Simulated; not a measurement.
ZnCdS2, ordered on the wurtzite lattice (P3m1) with 4 atoms a cell, relaxed with r2SCAN, was run under altered settings. All numbers are computed, without spin polarisation but where a row says otherwise.

```
Zn Cd S
1.0
     3.96530    0.00000    0.00000
    -1.98265    3.43405    0.00000
     0.00000    0.00000    6.57510
Zn Cd S
1 1 2
Direct
  0.33333 0.66667 0.99929
  0.66667 0.33333 0.50613
  0.33333 0.66667 0.35309
  0.66667 0.33333 0.89149
```

The base run's other keys:
```yaml
kpoints:
  mp_grid: { grid: [6, 6, 2] }
hamiltonian:
  xc: hse06
scf:
  occupations: { method: fixed }
  n_extra_bands: 5
```

It takes 17 iterations with 1761 plane waves at 420 eV and 14 k points, and leaves a mean stress of +0.73 GPa. The gap over this mesh is 2.491 eV. It ran on 4 threads of Arm Neoverse N1 (shared host).

Outcomes, with energy and stress as changes against the base:

| setting | outcome | ΔF (meV/atom) | Δ mean stress (GPa) | gap on the mesh (eV) | iterations | wall time |
| --- | --- | --- | --- | --- | --- | --- |
| PBE hybrid, exx coeff 0.05, omega 0.5 1/Å | converged | – | +0.9 | 1.511 | 13 | 38 s |
| PBE hybrid, exx coeff 0.3, unscreened | converged | – | -0.4 | 3.521 | 19 | 48 s |
| PBE hybrid, exx coeff -0.2, omega 0.5 1/Å | refused | – | – | – | – | 0.04 s |
| scf.mixing.beta: 1.0 | converged | 0.0 | 0.0 | 2.491 | 19 | 44 s |

A dash marks a value that wasn't obtained or can't be compared. Stress is positive in compression. The base took 47 s. The base's mesh is coarse for a hybrid, so its own values aren't converged.

- PBE hybrid, exx coeff 0.05, omega 0.5 1/Å. That is 5 % exact exchange, screened with ω = 0.5 1/Å, against HSE06's 25 % screened at 0.208 1/Å. The mean stress moves by +0.9 GPa and the gap on the mesh by -0.981 eV (to 1.511). Totals of different functionals aren't comparable.
- PBE hybrid, exx coeff 0.3, unscreened. That is 30 % exact exchange, at all ranges, against HSE06's 25 % screened at 0.208 1/Å. The mean stress moves by -0.4 GPa and the gap on the mesh by +1.029 eV (to 3.521). Totals of different functionals aren't comparable.
- PBE hybrid, exx coeff -0.2, omega 0.5 1/Å. The input is refused before any iteration. Error: invalid value for `hamiltonian.xc.exx.coeff`: must be finite and in (0, 1]; got -0.2

Within 1 meV an atom, 0.1 GPa and 0.005 eV of the base stay: scf.mixing.beta: 1.0.

Spin-orbit coupling is left out.

The stress of a hybrid is loosely converged in these runs.

The meshes of the hybrids are coarse, so their gaps aren't converged to the digits shown.
